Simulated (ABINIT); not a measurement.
# DyN (P-6m2) in ABINIT: a series of runs, part 2 of 2

ABINIT 10.8.3 (patched build). The steps go on from the part before.

## (3) Single point, LDA+U, collinear spin, ferromagnetic start

run.abi reads:

```
# Pseudopotentials
pp_dirpath "./"
pseudos "Dy.LDA_PW-JTH.xml, N.LDA_PW-JTH.xml"

# Structure
acell 6.2204777193 6.2204777309 6.0708780798
rprim
     1.0000000000     0.0000000000     0.0000000000
    -0.5000000006     0.8660254034     0.0000000000
     0.0000000000     0.0000000000     1.0000000000
ntypat 2
znucl 66 7
natom 2
typat 1 2
xred
     0.0000000000     0.0000000000     0.0000000000
     0.6666666667     0.3333333333     0.5000000000

# Plane-wave basis
ecut 26.0
pawecutdg 48.0

# k points
kptopt 1
ngkpt 7 7 6
nshiftk 1
shiftk 0.0 0.0 0.0

# Exchange and correlation
ixc 7

# Bands and occupations
nband 21
occopt 7
tsmear 0.05 eV

# Spin
nsppol 2
spinat
     0.0000000000     0.0000000000     5.0000000000
     0.0000000000     0.0000000000     0.0000000000

# DFT+U
usepawu 1
lpawu 3 -1
upawu 2.0 0.0 eV
jpawu 0.0 0.0 eV

# SCF cycle
nstep 100
tolvrs 1.0e-9

# Output
iomode 3
prtwf 0
prteig 0
prtebands 0
prtden 1
prtvha 1
prtvclmb 1
prtpot 1
```

Potentials or basis: JTH PAW LDA v2.0.

Launch:

```console
abinit run.abi > log 2>&1
```

run.abo:

```text
.Version 10.8.3 of ABINIT
 Symmetries : space group P-6 m 2 (#187); Bravais hP (primitive hexag.)
================================================================================
 Values of the parameters that define the memory need of the present run
     intxc =       0    ionmov =       0      iscf =      17    lmnmax =      32
     lnmax =       8     mgfft =      30  mpssoang =       4    mqgrid =    3001
     natom =       2  nloc_mem =       2    nspden =       2   nspinor =       1
    nsppol =       2      nsym =      12    n1xccc =       1    ntypat =       2
    occopt =       7   xclevel =       1
       mpw =        1303          nfft =       27000          nkpt =          32
 PAW method is used; the additional fine FFT grid is defined by:
   mgfftf=        40    nfftf =     64000
================================================================================
================================================================================

--------------------------------------------------------------------------------
------------- Echo of variables that govern the present computation ------------
--------------------------------------------------------------------------------
 -outvars: echo values of preprocessed input variables --------
            acell      6.2204777193E+00  6.2204777309E+00  6.0708780798E+00 Bohr
              amu      1.62500000E+02  1.40067400E+01
             ecut      2.60000000E+01 Hartree
              ixc           7
         kptrlatt        7    0    0      0    7    0      0    0    6
          kptrlen      3.64252685E+01
            lpawu           3      -1
            natom           2
            nband          21
            ngfft          30      30      30
          ngfftdg          40      40      40
             nkpt          32
           nspden           2
           nsppol           2
            nstep         100
             nsym          12
           ntypat           2
           occopt           7
        pawecutdg      4.80000000E+01 Hartree
        prtebands           0
           prteig           0
           prtpot           1
         prtvclmb           1
           prtvha           1
            prtwf           0
            rprim      1.0000000000E+00  0.0000000000E+00  0.0000000000E+00
                      -5.0000000060E-01  8.6602540340E-01  0.0000000000E+00
[... 258 lines left out ...]
 Eigenvalues (hartree) for nkpt=  32  k points, SPIN DOWN:
 kpt#   1, nband= 21, wtk=  0.00340, kpt=  0.0000  0.0000  0.0000 (reduced coord)
  -1.49717   -0.60489   -0.60060   -0.60060   -0.32947    0.08424    0.08424    0.09341
   0.10710    0.10710    0.10790    0.16302    0.16679    0.19506    0.19506    0.21167
   0.29291    0.38358    0.38358    0.44881    0.44881
      occupation numbers for kpt#   1
   1.00000    1.00000    1.00000    1.00000    1.00000    1.00000    1.00000    1.00000
   1.00000    1.00000    1.00000    0.00000    0.00000    0.00000    0.00000    0.00000
   0.00000    0.00000    0.00000    0.00000    0.00000
 prteigrs : prtvol=0 or 1, do not print more k-points.

--- !EnergyTerms
iteration_state     : {dtset: 1, }
comment             : Components of total free energy in Hartree
kinetic             :  1.72443778331285E+01
hartree             :  3.39019495300325E+01
xc                  : -8.07800201678713E+00
Ewald energy        : -1.15364246337092E+02
psp_core            :  1.05444771398759E+01
local_psp           : -7.87762431300862E+01
PAW spherical_terms : -1.96526783724675E+01
internal            : -1.60180365353396E+02
'-kT*entropy'       : -9.99427578829975E-05
total_energy        : -1.60180465296154E+02
total_energy_eV     : -4.35873251023459E+03
...

--- !EnergyTermsDC
iteration_state     : {dtset: 1, }
comment             : '"Double-counting" decomposition of free energy'
band_energy         : -6.08988616363465E+00
Ewald energy        : -1.15364246337092E+02
psp_core            :  1.05444771398759E+01
xc_dc               : -3.17355253535480E+01
PAW spherical_terms : -1.75351912920106E+01
internal            : -1.60180372006409E+02
'-kT*entropy'       : -9.99427578829975E-05
total_energy_dc     : -1.60180471949167E+02
total_energy_dc_eV  : -4.35873269127231E+03
...

--- !EnergyTermsWithPAWCore
iteration_state     : {dtset: 1, }
comment             : 'Components of total free energy, including PAW core contributions'
Total energy        : -1.22039267995423E+04
Total energy DC     : -1.22039268061953E+04
Total energy (eV)   : -3.32085765860023E+05
Total energy DC (eV): -3.32085766041061E+05
...

 Cartesian components of stress tensor (hartree/bohr^3)
  sigma(1 1)=  4.46208634E-06  sigma(3 2)=  0.00000000E+00
  sigma(2 2)=  4.46193903E-06  sigma(3 1)=  0.00000000E+00
  sigma(3 3)=  8.94799752E-04  sigma(2 1)=  9.17224333E-11

-Cartesian components of stress tensor (GPa)         [Pressure= -8.8628E+00 GPa]
- sigma(1 1)=  1.31279113E-01  sigma(3 2)=  0.00000000E+00
- sigma(2 2)=  1.31274779E-01  sigma(3 1)=  0.00000000E+00
- sigma(3 3)=  2.63259176E+01  sigma(2 1)=  2.69856715E-06

== END DATASET(S) ==============================================================
================================================================================

 -outvars: echo values of variables after computation  --------
            acell      6.2204777193E+00  6.2204777309E+00  6.0708780798E+00 Bohr
           etotal     -1.6018047195E+02
            fcart      1.2466595964E-26  1.1995987564E-26 -0.0000000000E+00
                      -1.2466595964E-26 -1.1995987564E-26 -0.0000000000E+00
            rprim      1.0000000000E+00  0.0000000000E+00  0.0000000000E+00
                      -5.0000000060E-01  8.6602540340E-01  0.0000000000E+00
                       0.0000000000E+00  0.0000000000E+00  1.0000000000E+00
           strten      4.4620863408E-06  4.4619390331E-06  8.9479975197E-04
                       0.0000000000E+00  0.0000000000E+00  9.1722433281E-11
           xangst      0.0000000000E+00  0.0000000000E+00  0.0000000000E+00
                       1.6458675222E+00  9.5024205931E-01  1.6062851639E+00
             xred      0.0000000000E+00  0.0000000000E+00  0.0000000000E+00
                       6.6666666667E-01  3.3333333333E-01  5.0000000000E-01
 Calculation completed.
```

Wall time 3.5 min (1 thread of Arm Neoverse V1, shared host); peak memory 0.16 GiB.

Results:

- Free energy: -4358.7327 eV
- Pressure: -8.9 GPa
- Band gap on the k mesh: none (metal or under the smearing width)
- Net moment: 1.05 μB per cell
- Site moments: Dy +1.23; N -0.10 μB
- Valence electrons inside the program's atomic spheres: Dy 17.74; N 2.48

Stress tensor (GPa, compression positive):
```
 -0.13   0.00   0.00
  0.00  -0.13   0.00
  0.00   0.00 -26.33
```

Levels at points of the mesh, in eV from the Fermi level:
Spin up:
```tsv
k point	band 11	band 12	band 13	band 14	band 15	band 16
(0.00, 0.00, 0.00)	-0.81	-0.81	0.00	0.00	0.17	0.55
(0.00, 0.00, 0.50)	-1.60	-1.05	-1.05	0.74	0.74	3.85
```
Spin down:
```tsv
k point	band 9	band 10	band 11	band 12	band 13	band 14	band 15	band 16
(0.00, 0.00, 0.00)	-1.13	-1.13	-1.11	0.39	0.49	1.26	1.26	1.72
(0.00, 0.00, 0.50)	-1.21	-1.03	-0.09	-0.09	1.36	1.36	1.72	4.02
```

Eigenvalues of the final occupation matrices:
```tsv
site	spin	trace	eigenvalues
atom 1	1	5.22	0.15 0.15 0.98 0.98 0.98 0.99 0.99
atom 1	2	3.99	0.01 0.02 0.02 0.97 0.97 0.99 0.99
```

Caveat: the magnetic or orbital state may not be the lowest; spin-orbit coupling is left out, which moves the levels of the heavy elements; the moment fell far below its start of 5 μB, so a state of higher moment may lie lower in energy.
